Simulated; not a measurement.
# Equation of state of chromium, simple cubic

Computed with an electronic-structure code, DFT, PBE, plane waves (420 eV) with PAW, scalar-relativistic.

The cell is scaled uniformly from the relaxed one, with fractional coordinates and shape fixed. Energies are extrapolated to zero smearing, pressures are those at the given smearing. Magnetic state: non-magnetic.

```tsv
V (Å³/atom)	E − E₀ (meV/atom)	P (GPa)
11.235	142.1	32.25
11.745	60.8	19.59
12.256	15.8	9.32
12.767	0.2	0.94
13.277	8.6	-5.91
13.788	36.6	-11.52
14.298	80.8	-16.13
```

(1) Fit a third-order Birch-Murnaghan equation.

Results:

(1) V₀ = 12.83 Å³/atom, B₀ = 184 GPa, B₀′ = 4.1.

Time and hardware: 7 timed runs behind this (PBE equation of state) took 6.3 to 14 s of wall time each (median 8.2 s), on one thread of Intel Xeon Platinum 8259CL (Skylake/Cascade Lake). Shared hosts; development build.
